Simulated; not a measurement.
**Two states of TiNiO2**

```
CELL_PARAMETERS angstrom
2.94357 -1.69947 5.64281
-1.47178 2.54920 0.00000
2.94357 1.69947 -5.64281
ATOMIC_POSITIONS crystal
Ti 0.00000 0.00000 0.00000
Ti 0.50000 0.00000 0.50000
O 0.21584 0.21584 0.89208
O 0.71584 0.21584 0.39208
O 0.28416 0.78416 0.60792
O 0.78416 0.78416 0.10792
Ni 0.00000 0.00000 0.50000
Ni 0.50000 0.00000 0.00000
```

The numbers come from plane-wave PAW DFT: PBE, with U = 1.92 eV and J = 0.67 eV on Ni d, U = 5.77 eV and J = 0.82 eV on Ti d (all-electron-ortho-atomic projectors), 420 eV, 4×8×4 Γ-centred k points, fermi-dirac occupations (width 0.1 eV). Nothing was relaxed. The cell carries a charge of +1 e on a uniform background.

State A: Ti1 down, Ti2 up, Ni7 up, Ni8 up (collinear spin). State B: Ti1 up, Ti2 down, Ni7 up, Ni8 down (collinear spin).

Problem. Compare the two self-consistent states.

Solution. State A is lower by 5.5 meV an atom at zero smearing; in free energy at this smearing B lies +4.8 meV an atom from A. So small a gap isn't resolved on this mesh where a state is a metal.

```json
{"state": "A", "free energy (meV/atom)": "0.0", "largest moment in a small sphere (μB)": "1.33", "net moment (μB/cell)": "3.52", "gap on mesh (eV)": "metal", "pressure (GPa)": "n/a", "largest force (eV/Å)": "0.65"}
{"state": "B", "free energy (meV/atom)": "4.8", "largest moment in a small sphere (μB)": "1.36", "net moment (μB/cell)": "0.19", "gap on mesh (eV)": "metal", "pressure (GPa)": "n/a", "largest force (eV/Å)": "0.59"}
```

Origin: a known structure type with other elements, at an estimated volume, so it need not be a known compound. Caveats: another magnetic order, which this cell may not hold, can open a gap; the k mesh is coarse if the cell is a metal; charged cell with a uniform background.

Of two timed runs behind this (inputs of 8 atoms), the shorter took 4 min of wall time and the longer 4.6 min, on one thread (processor not recorded). The program was a development build.
